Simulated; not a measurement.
From three elastic constants to directional properties of GaP

All numbers below come from DFT HSE06, scalar-relativistic, plane waves, PAW. Settings: 420 eV plane-wave cutoff, Γ-centred 6×6×6 mesh, fixed occupations. No spin polarisation.

The cell is fixed (symmetry leaves no force on the atoms) and stands under 0.0 GPa:
```
CELL_PARAMETERS angstrom
0.00000 2.73270 2.73270
2.73270 0.00000 2.73270
2.73270 2.73270 0.00000
ATOMIC_POSITIONS crystal
Ga 0.00000 0.00000 0.00000
P 0.25000 0.25000 0.25000
```

The cell is the ideal cubic zincblende prototype.

With ions relaxed, on the cubic axes: C11 = 141.9, C12 = 60.8, C44 = 71.7 GPa. The density is 4.097 g/cm³.

**Question.** Is the crystal stable against strain, and how anisotropic is it?

**Answer.** Born's conditions hold: C11 + 2C12 = 263.5, C11 − C12 = 81.2 and C44 = 71.7 GPa are all positive. B = (C11 + 2C12)/3 = 87.8 GPa. The two shear moduli are C44 and C′ = (C11 − C12)/2 = 40.6 GPa, so Zener's ratio is A = C44/C′ = 1.77: the tetragonal shear C′ is the soft one, as in many fcc and bcc metals and zincblende crystals. The Cauchy pressure C12 − C44 is -10.9 GPa; it would vanish for pair forces between atoms on inversion centres at zero pressure, and a negative value is usual with directional bonding, though many-body forces give one in some ionic oxides too.

**Question.** Give the sound speeds along the three symmetry directions.

**Answer.** The Christoffel equation gives ρv² for each branch:
```csv
direction,branch,ρv²,GPa,v (m/s)
[100],L,C11,141.9,5886
[100],T (×2),C44,71.7,4182
[110],L,(C11 + C12 + 2C44)/2,173.0,6498
[110],"T, u ∥ [001]",C44,71.7,4182
[110],"T, u ∥ [1-10]",(C11 − C12)/2,40.6,3147
[111],L,(C11 + 2C12 + 4C44)/3,183.4,6690
[111],T (×2),(C11 − C12 + C44)/3,50.9,3526
```

In a piezoelectric crystal some branches stiffen further, which is left out.

**Question.** How does Young's modulus depend on direction?

**Answer.** Inverting gives S11 = 9.479, S12 = -2.842, S44 = 13.957 TPa⁻¹. Along a unit vector (l, m, n), 1/E = S11 − 2(S11 − S12 − S44/2)(l²m² + m²n² + n²l²), where the last bracket is 0, 1/4 and 1/3 for [100], [110] and [111]: E = 105, 147 and 169 GPa. With A > 1 the body diagonal is stiffest. For a film on (001), the biaxial modulus is C11 + C12 − 2C12²/C11 = 151 GPa and the normal strain is −2C12/C11 = -0.86 times the in-plane one.

Cost: 2 runs of about 47 core-minutes in all, on Arm Neoverse V1 (shared hosts).

GaP resists shear very unevenly: C44 is well above C′, and both Young's modulus and the longitudinal sound speed rise from [100] through [110] to [111]. The cause lies in the tetrahedral sp³ network, whose bonds point along the body diagonals. A tetragonal shear leaves every bond length unchanged to first order and is resisted mainly by the bending of bond angles, which is soft. The C44 shear stretches some bonds and shortens others, and stays the stiffer one even though the Ga and P sublattices can shift against each other to relieve part of the strain. Pulling along [111] draws on this stiffer response, whereas pulling along [100] leaves the shape change to C′. The same soft shear sets the slowest acoustic branch, the [110] wave polarised along [1-10].

The positive elastic combinations establish stability against small homogeneous strains only; they rule out neither a soft phonon at shorter wavelength nor a competing phase of lower enthalpy.
